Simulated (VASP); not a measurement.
# B₂₇N₂₇H: formation energy: interstitial H

B₂₇N₂₇H, defect, 55 atoms in the cell. PBE, supercell with a point defect; PAW potentials B, H, N (PBE set).

Defect: interstitial H; Atoms relaxed: yes.

## Input

INCAR.step1:
```
SYSTEM = B27HN27
PREC = Accurate
ENCUT = 600
EDIFF = 1E-7
ISMEAR = 0
SIGMA = 0.05
ALGO = Normal
LREAL = .FALSE.
LASPH = .TRUE.
NELM = 100
LWAVE = .FALSE.
LCHARG = .FALSE.
IBRION = 2
NSW = 30
ISIF = 3
EDIFFG = -0.005
KPAR = 4
```

INCAR.step2, as INCAR.step1 but for:
```
- ENCUT = 600
- EDIFF = 1E-7
- NSW = 30
- EDIFFG = -0.005
+ ENCUT = 480
+ EDIFF = 1E-6
+ NSW = 25
+ EDIFFG = -0.01
```

INCAR.step3, as INCAR.step2 but for:
```
- ENCUT = 480
- IBRION = 2
- NSW = 25
- ISIF = 3
- EDIFFG = -0.01
+ ENCUT = 500
```

INCAR.step4, as INCAR.step3 but for:
```
- SIGMA = 0.05
- KPAR = 4
+ SIGMA = 0.02
+ IBRION = 2
+ NSW = 20
+ EDIFFG = -0.02
```

INCAR.step6:
```
SYSTEM = B27HN27
PREC = Accurate
ENCUT = 500
EDIFF = 1E-6
ISMEAR = 0
SIGMA = 0.05
ALGO = Normal
LREAL = Auto
LASPH = .TRUE.
NELM = 100
LWAVE = .FALSE.
LCHARG = .FALSE.
ISYM = 2
KPAR = 2
NCORE = 2
```

INCAR.step7, as INCAR.step6 but for:
```
- ISYM = 2
+ ISYM = 0
+ ISPIN = 2
+ NUPDOWN = 1
+ IBRION = 2
+ NSW = 60
+ EDIFFG = -0.04
+ NELMIN = 5
+ POTIM = 0.3
```

KPOINTS.step1:
```
k-points
0
Gamma
  11 11 11
```

KPOINTS.step2:
```
k-points
0
Gamma
  6 6 6
```

KPOINTS.step4:
```
k-points
0
Gamma
  1 1 1
```

KPOINTS.step6:
```
k-points
0
Gamma
  2 2 2
```

POSCAR.step1:
```
BN
1.0
    0.0000000000      1.8130010000      1.8130010000
    1.8130010000      0.0000000000      1.8130010000
    1.8130010000      1.8130010000      0.0000000000
N B
1 1
Direct
    0.7500000000      0.7500000000      0.7500000000
    0.0000000000      0.0000000000      0.0000000000
```

POSCAR.step2:
```
B
1.0
    2.4550000000      1.4173949100      4.1900000000
   -2.4550000000      1.4173949100      4.1900000000
    0.0000000000     -2.8347898200      4.1900000000
B
12
Direct
    0.0102000000      0.0102000000      0.6535000000
    0.6535000000      0.0102000000      0.0102000000
    0.0102000000      0.6535000000      0.0102000000
    0.3465000000      0.9898000000      0.9898000000
    0.9898000000      0.9898000000      0.3465000000
    0.9898000000      0.3465000000      0.9898000000
    0.2212000000      0.2212000000      0.6305000000
    0.6305000000      0.2212000000      0.2212000000
    0.2212000000      0.6305000000      0.2212000000
    0.3695000000      0.7788000000      0.7788000000
    0.7788000000      0.7788000000      0.3695000000
    0.7788000000      0.3695000000      0.7788000000
```

POSCAR.step3:
```
B
1.0
    2.4496831935      1.4143252504      4.1822025972
   -2.4496831935      1.4143252504      4.1822025972
    0.0000000000     -2.8286505007      4.1822025972
B
12
Direct
    0.0102844240      0.0102844240      0.6540226190
    0.6540226190      0.0102844240      0.0102844240
    0.0102844240      0.6540226190      0.0102844240
    0.3459773810      0.9897155760      0.9897155760
    0.9897155760      0.9897155760      0.3459773810
    0.9897155760      0.3459773810      0.9897155760
    0.2210919690      0.2210919690      0.6305227430
    0.6305227430      0.2210919690      0.2210919690
    0.2210919690      0.6305227430      0.2210919690
    0.3694772570      0.7789080310      0.7789080310
    0.7789080310      0.7789080310      0.3694772570
    0.7789080310      0.3694772570      0.7789080310
```

POSCAR.step4:
```
H
1.0
    9.0000000000      0.0000000000      0.0000000000
    0.0000000000      9.5000000000      0.0000000000
    0.0000000000      0.0000000000     10.0000000000
H
2
Direct
    0.5000000000      0.5000000000      0.4625000000
    0.5000000000      0.5000000000      0.5375000000
```

POSCAR.step5:
```
N
1.0
    9.0000000000      0.0000000000      0.0000000000
    0.0000000000      9.5000000000      0.0000000000
    0.0000000000      0.0000000000     10.0000000000
N
2
Direct
    0.5000000000      0.5000000000      0.4445000000
    0.5000000000      0.5000000000      0.5555000000
```

POSCAR.step6:
```
BN
1.0
    0.0000000000      5.4367919903      5.4367919903
    5.4367919903      0.0000000000      5.4367919903
    5.4367919903      5.4367919903      0.0000000000
N B
27 27
Direct
    0.2500000000      0.2500000000      0.2500000000
    0.2500000000      0.2500000000      0.5833333330
    0.2500000000      0.2500000000      0.9166666670
    0.2500000000      0.5833333330      0.2500000000
    0.2500000000      0.5833333330      0.5833333330
    0.2500000000      0.5833333330      0.9166666670
    0.2500000000      0.9166666670      0.2500000000
    0.2500000000      0.9166666670      0.5833333330
    0.2500000000      0.9166666670      0.9166666670
    0.5833333330      0.2500000000      0.2500000000
    0.5833333330      0.2500000000      0.5833333330
    0.5833333330      0.2500000000      0.9166666670
    0.5833333330      0.5833333330      0.2500000000
    0.5833333330      0.5833333330      0.5833333330
    0.5833333330      0.5833333330      0.9166666670
    0.5833333330      0.9166666670      0.2500000000
    0.5833333330      0.9166666670      0.5833333330
    0.5833333330      0.9166666670      0.9166666670
    0.9166666670      0.2500000000      0.2500000000
    0.9166666670      0.2500000000      0.5833333330
    0.9166666670      0.2500000000      0.9166666670
    0.9166666670      0.5833333330      0.2500000000
    0.9166666670      0.5833333330      0.5833333330
    0.9166666670      0.5833333330      0.9166666670
    0.9166666670      0.9166666670      0.2500000000
    0.9166666670      0.9166666670      0.5833333330
    0.9166666670      0.9166666670      0.9166666670
    0.0000000000      0.0000000000      0.0000000000
    0.0000000000      0.0000000000      0.3333333330
    0.0000000000      0.0000000000      0.6666666670
    0.0000000000      0.3333333330      0.0000000000
    0.0000000000      0.3333333330      0.3333333330
    0.0000000000      0.3333333330      0.6666666670
    0.0000000000      0.6666666670      0.0000000000
    0.0000000000      0.6666666670      0.3333333330
    0.0000000000      0.6666666670      0.6666666670
    0.3333333330      0.0000000000      0.0000000000
    0.3333333330      0.0000000000      0.3333333330
    0.3333333330      0.0000000000      0.6666666670
    0.3333333330      0.3333333330      0.0000000000
    0.3333333330      0.3333333330      0.3333333330
    0.3333333330      0.3333333330      0.6666666670
    0.3333333330      0.6666666670      0.0000000000
    0.3333333330      0.6666666670      0.3333333330
    0.3333333330      0.6666666670      0.6666666670
    0.6666666670      0.0000000000      0.0000000000
    0.6666666670      0.0000000000      0.3333333330
    0.6666666670      0.0000000000      0.6666666670
    0.6666666670      0.3333333330      0.0000000000
    0.6666666670      0.3333333330      0.3333333330
    0.6666666670      0.3333333330      0.6666666670
    0.6666666670      0.6666666670      0.0000000000
    0.6666666670      0.6666666670      0.3333333330
    0.6666666670      0.6666666670      0.6666666670
```

POSCAR.step7:
```
B27HN27
1.0
    0.0000000000      5.4367919903      5.4367919903
    5.4367919903      0.0000000000      5.4367919903
    5.4367919903      5.4367919903      0.0000000000
N B H
27 27 1
Direct
    0.2514070800      0.2533015790      0.2476180810
    0.2500000000      0.2500000000      0.5833333330
    0.2489791770      0.2536878370      0.9137513450
    0.2500000000      0.5833333330      0.2500000000
    0.2500000000      0.5833333330      0.5833333330
    0.2500000000      0.5833333330      0.9166666670
    0.2461006420      0.9153975360      0.2608703810
    0.2500000000      0.9166666670      0.5833333330
    0.2525198680      0.9144594830      0.9095668920
    0.5833333330      0.2500000000      0.2500000000
    0.5833333330      0.2500000000      0.5833333330
    0.5833333330      0.2500000000      0.9166666670
    0.5833333330      0.5833333330      0.2500000000
    0.5833333330      0.5833333330      0.5833333330
    0.5833333330      0.5833333330      0.9166666670
    0.5833333330      0.9166666670      0.2500000000
    0.5833333330      0.9166666670      0.5833333330
    0.5864969640      0.9043432230      0.9118844350
    0.9161884430      0.2481422870      0.2464685060
    0.9166666670      0.2500000000      0.5833333330
    0.9185151830      0.2472134300      0.9224881140
    0.9166666670      0.5833333330      0.2500000000
    0.9166666670      0.5833333330      0.5833333330
    0.9104865520      0.5921068900      0.9179541910
    0.9109647750      0.9169057780      0.2564008330
    0.9191865350      0.9157654000      0.5774475090
    0.9190209960      0.9131351720      0.9127673080
    0.0001103590      0.0025014750      0.0014714560
    0.0048190180      0.0009564460      0.3275578690
    0.0000000000      0.0000000000      0.6666666670
    0.9954476830      0.3490319290      0.9952821440
    0.9989056050      0.3363774080      0.3401848000
    0.0137305230      0.3340230780      0.6636593790
    0.0000000000      0.6666666670      0.0000000000
    0.9995217770      0.6697751170      0.3434863790
    0.0000000000      0.6666666670      0.6666666670
    0.3401756040      0.9979951410      0.9931209430
    0.3411044600      0.9953925040      0.3284683320
    0.3239803910      0.0044787440      0.6673012320
    0.3370395630      0.3424287710      0.9876857530
    0.3333333330      0.3333333330      0.3333333330
    0.3354209610      0.3293512060      0.6670069410
    0.3346944300      0.6699590490      0.0083505130
    0.3441393380      0.6608820050      0.3229135860
    0.3333333330      0.6666666670      0.6666666670
    0.6666666670      0.0000000000      0.0000000000
    0.6674023950      0.0126729140      0.3280544850
    0.6666666670      0.0000000000      0.6666666670
    0.6725249010      0.3343541560      0.9892675680
    0.6745389560      0.3268405340      0.3401939970
    0.6666666670      0.3333333330      0.6666666670
    0.6666666670      0.6666666670      0.0000000000
    0.6666666670      0.6666666670      0.3333333330
    0.6666666670      0.6666666670      0.6666666670
    0.0810341830      0.0828735030      0.0874718030
```

Commands (each step's output is kept before the next begins):
```
cat potpaw_PBE.64/N/POTCAR potpaw_PBE.64/B/POTCAR > POTCAR
cp INCAR.step1 INCAR
cp KPOINTS.step1 KPOINTS
cp POSCAR.step1 POSCAR
mpirun -np 4 vasp_std > vasp.out
cat potpaw_PBE.64/B/POTCAR > POTCAR
rm WAVECAR CHG
cp INCAR.step2 INCAR
cp KPOINTS.step2 KPOINTS
cp POSCAR.step2 POSCAR
mpirun -np 4 vasp_std > vasp.out
rm WAVECAR CHG
cp INCAR.step3 INCAR
cp POSCAR.step3 POSCAR
mpirun -np 4 vasp_std > vasp.out
cat potpaw_PBE.64/H/POTCAR > POTCAR
rm WAVECAR CHG
cp INCAR.step4 INCAR
cp KPOINTS.step4 KPOINTS
cp POSCAR.step4 POSCAR
mpirun -np 4 vasp_gam > vasp.out
cat potpaw_PBE.64/N/POTCAR > POTCAR
rm WAVECAR CHG
cp POSCAR.step5 POSCAR
mpirun -np 4 vasp_gam > vasp.out
cat potpaw_PBE.64/N/POTCAR potpaw_PBE.64/B/POTCAR > POTCAR
rm WAVECAR CHG
cp INCAR.step6 INCAR
cp KPOINTS.step6 KPOINTS
cp POSCAR.step6 POSCAR
mpirun -np 4 vasp_std > vasp.out
cat potpaw_PBE.64/N/POTCAR potpaw_PBE.64/B/POTCAR potpaw_PBE.64/H/POTCAR > POTCAR
rm WAVECAR CHG
cp INCAR.step7 INCAR
cp POSCAR.step7 POSCAR
mpirun -np 4 vasp_std > vasp.out
```

## Result

- Formation energy (eV): 5.20
- Host's energy of formation (eV/atom): -1.209
- Pressure added in the cell (GPa): 3.2

Formation energy by chemical limit:

| Limit | eV |
|---|---|
| N-rich | 5.20 |
| B-rich | 5.20 |

Levels in the host's gap (eV over its valence top):

| Spin | Level | Filling | Spread over k |
|---|---|---|---|
| down | 3.19 | 0.00 | 0.48 |

Elements' reference energies:

| Element | eV/atom |
|---|---|
| B | -6.705 |
| H | -3.386 |
| N | -8.325 |

Supercell on the primitive cell's vectors: (3 0 0), (0 3 0), (0 0 3).

The cell's moment is 1.00 μB.

Limits: PBE's gap of the host is below the measured one, so levels near the band edges can shift or sink into the bands; one value given alone is for the N-rich limit.

VASP 6.6.1 took 1828 s on 4 cores (AMD EPYC 9R45 (Zen 5)), a shared host.
